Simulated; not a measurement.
All numbers below come from DFT PBE, scalar-relativistic, plane waves, PAW, and for the lanthanide a 4f-in-core norm-conserving potential. All cells share a 690 eV cutoff and Γ-centred k meshes spaced at most about 0.3 Å⁻¹ (about 0.25 or finer for metals, 2π included). No spin polarisation.

All energies are static (0 K, no zero-point motion).

Task: Order these relaxed structures of Ho4S by energy, lowest first, with the energy over the lowest of them.
A.

Space group I4/mmm (No. 139). a = 5.302 Å, b = 5.302 Å, c = 10.189 Å, α = 90.00°, β = 90.00°, γ = 90.00°
```json
{"atom": "Ho", "site": "4e", "symmetry": "4mm", "x": "0.0000", "y": "0.0000", "z": "0.2587"}
{"atom": "Ho", "site": "4c", "symmetry": "mmm.", "x": "0.0000", "y": "0.5000", "z": "0.0000"}
{"atom": "S", "site": "2a", "symmetry": "4/mmm", "x": "0.0000", "y": "0.0000", "z": "0.0000"}
```

B.

Space group R-3m:H (No. 166). a = 3.637 Å, b = 3.637 Å, c = 36.345 Å, α = 90.00°, β = 90.00°, γ = 120.00°
```tsv
atom	site	symmetry	x	y	z
Ho	6c	3m	0.6667	0.3333	0.9525
Ho	6c	3m	0.3333	0.6667	0.8725
S	3a	-3m	0.0000	0.0000	0.0000
```

C.

Space group P-3m1 (No. 164). a = 3.659 Å, b = 3.659 Å, c = 11.974 Å, α = 90.00°, β = 90.00°, γ = 120.00°
```
atom  site  symmetry       x       y       z
  Ho    2d       3m. 0.3333  0.6667  0.8563
  Ho    2d       3m. 0.3333  0.6667  0.3842
   S    1a      -3m. 0.0000  0.0000  0.0000
```

D.

Space group Pm-3m (No. 221). a = 5.248 Å, b = 5.248 Å, c = 5.248 Å, α = 90.00°, β = 90.00°, γ = 90.00°
```tsv
atom	site	symmetry	x	y	z
Ho	3c	4/mm.m	0.5000	0.0000	0.5000
Ho	1a	m-3m	0.0000	0.0000	0.0000
S	1b	m-3m	0.5000	0.5000	0.5000
```

Result: C (0 meV/atom), B (16 meV/atom), A (97 meV/atom), D (120 meV/atom). Counting Ho atoms around S (those within 1.25 times the shortest such distance or 1.15 times the sum of covalent radii): C has S 6; B has S 6; A has S 6; D has S 6. All come from invented guesses.

The k mesh leaves some 4 meV/atom of noise in the energy of each metallic cell. Cells relaxed within their symmetry can be saddle points. Some structure types and database cells were kept out of the candidates from the start, so a known form may be missing.

The lanthanide is trivalent by construction, without f bands, f moments or other valences.
